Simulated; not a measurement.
# GdB2 (AlB2 type): zero-pressure volume and bulk modulus with PBE + D4

The task here is to estimate one member of a computed series from the others.

Program: an electronic-structure code. Level of theory: DFT PBE + D4 with U = 6 eV on Gd 4f, scalar-relativistic, plane waves, PAW. These are calculated values, not measurements.

2 further runs of the same task are left out: 2 set aside as unsound or not needed.

**The system as given**

It takes space group P6/mmm (No. 191, hexagonal). The conventional cell has a = 3.306 Å, b = 3.306 Å, c = 3.957 Å, α = 90.00°, β = 90.00°, γ = 120.00°. Around Gd (site symmetry 6/mmm) lie 12 B at 2.75 Å. B (site symmetry -6m2) is surrounded by 3 B at 1.91 Å and 6 Gd at 2.75 Å.

Structure file:

```
Gd B
1.0
     3.30612    0.00000    0.00000
    -1.65306    2.86318    0.00000
     0.00000    0.00000    3.95717
Gd B
1 2
Direct
  0.00000 0.00000 0.00000
  0.33333 0.66667 0.50000
  0.66667 0.33333 0.50000
```

This cell comes from an earlier session at PBE+U (U_eff = 6 eV on Gd 4f): 12.486 Å³/atom at 0.14 GPa, on a 8×8×6 mesh, a metal on this mesh, moments in the atoms' spheres Gd 7.05 μB.

Set-up of the first run:

Input file input.yaml:

```yaml
crystal:
  lattice:
    - [3.3061152013, 0.0, 0.0]
    - [-1.6530576006, 2.8631797522, 0.0]
    - [0.0, 0.0, 3.9571721614]
  atoms:
    - { symbol: Gd, position: [0.0, 0.0, 0.0], spin: 7.75 }
    - { symbol: B, position: [0.3333333333, 0.6666666667, 0.5] }
    - { symbol: B, position: [0.6666666667, 0.3333333333, 0.5] }
basis:
  ecutwfc: 420
  ecutrho_ratio: 4
kpoints:
  mp_grid: { grid: [8, 8, 6] }
hamiltonian:
  xc: pbe
  dispersion: d4
  hubbard: { sites: [{ species: Gd, l: f, u_eff: 6.0 }] }
scf:
  occupations: { method: gaussian, width: 0.05 }
  lower_state_search: "off"
output:
  forces: true
  stress: true
  eigenvalues: true
  populations: true
magnetization:
  spin_polarized: true
relax:
  f_tol: 0.02
  max_steps: 40
  cell: { stress_tol: 0.2, fix: [volume] }
checkpoint:
  read: start.run
  write: ck
  compress: false
  write_wavefunctions: false
  write_every: 100000
```

start.run holds the state of a PBE+U run on this cell.

Started as:

```sh
$ dft run input.yaml --threads 4 --pin off --max-ram 6144MiB --backend cpu --events-out ev --progress --plain --runs-dir out
```

Among the steps run: At the given cell; Stepping to 12.103 Å³/atom; Stepping to 12.116 Å³/atom; Volume × 0.98 of the new zero; Volume × 1.02 of the new zero; Volume × 0.96 of the new zero; Volume × 1.04 of the new zero.

One of the session's tables, all rows but one given; the rest of the session is left out.

It belongs to the step «Energy and pressure against volume». 

| volume (Å³/atom) | energy (meV/atom) | pressure (GPa) |
| --- | --- | --- |
| 11.631 | 10.47 | 7.15 |
| 11.874 | 2.56 | 3.40 |
| 12.116 | 0.00 | -0.01 |
| 12.358 | ? | ? |
| 12.601 | 9.21 | -5.88 |

Q: Estimate the row for volume (Å³/atom) = 12.358 from the others.

Worked estimate for «energy (meV/atom)». A straight line through the neighbours (12.116, 0.00) and (12.601, 9.21) gives 0.00 + (9.21 − 0.00) × (12.358 − 12.116) / (12.601 − 12.116) = 4.60; a parabola fitted to 3 rows on both sides gives 2.20.

The run gave: energy (meV/atom): 2.40; pressure (GPa): -3.10. In «energy (meV/atom)» the line misses by +2.20 and the parabola by -0.20.

Caveats from the session: Warnings in the runs' records: filled band counts differ across k points.

Cost: 8 of the runs behind this (inputs of 3 atoms) took 4.1 to 5.8 s of wall time each (median 5.4 s), on 4 threads of Arm Neoverse V1. Of these: PBE+U fixed-volume relaxation, 5.6 s. The hosts were shared with other jobs. The program was a development build.
